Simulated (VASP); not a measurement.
Write the native input for VASP 6.6.1 that does the following.

```
Task                   : single point
Functional             : PBE
Potentials or basis    : VASP PAW PBE potentials, release 64 (Rb_sv, H)
Cutoff                 : 520 eV
k mesh                 : 4 × 4 × 4
Occupations            : gaussian, width 0.01 eV
Spin                   : no spin polarisation
Dipole correction      : no
Further INCAR settings : ALGO = Normal; EDIFF = 1e-06; NBANDS = 12
```

The structure of RbH lies in POSCAR:

```
RbH
1.0
    0.0000000000      3.2934064012      3.2934064012
    3.2934064012      0.0000000000      3.2934064012
    3.2934064012      3.2934064012      0.0000000000
Rb H
1 1
Direct
    0.0000000000      0.0000000000      0.0000000000
    0.2500000000      0.2500000000      0.2500000000
```

The cell was built by a generator and needn't be a form met in nature.

These files were run (other wordings do the same):

INCAR

```
SYSTEM = RbH
PREC = Accurate ; ENCUT = 520
EDIFF = 1E-6 ; ISMEAR = 0
SIGMA = 0.01 ; LREAL = .False.
LASPH = .True. ; NELM = 100
ALGO = Normal ; ISIF = 2
LWAVE = .False. ; LCHARG = .True.
GGA = PE ; LELF = .True.
LVHAR = .True. ; NBANDS = 12
```

KPOINTS

```
regular mesh
0
Gamma
  4 4 4
  0 0 0
```

Potentials or basis: VASP PAW PBE potentials, release 64 (Rb_sv, H).

Command:

```sh
$ cat potpaw_PBE.64/Rb_sv/POTCAR potpaw_PBE.64/H/POTCAR > POTCAR
$ mpirun -np 1 vasp_std > vasp.out
```

Results of the run:

```yaml
Pressure: 0.0 GPa
Band_gap_on_the_k_mesh: 3.40 eV, direct
```

It took 5.3 s on 1 thread of Intel(R) Xeon(R) 6975P-C (Granite Rapids) (shared host), peak memory 0.19 GiB.
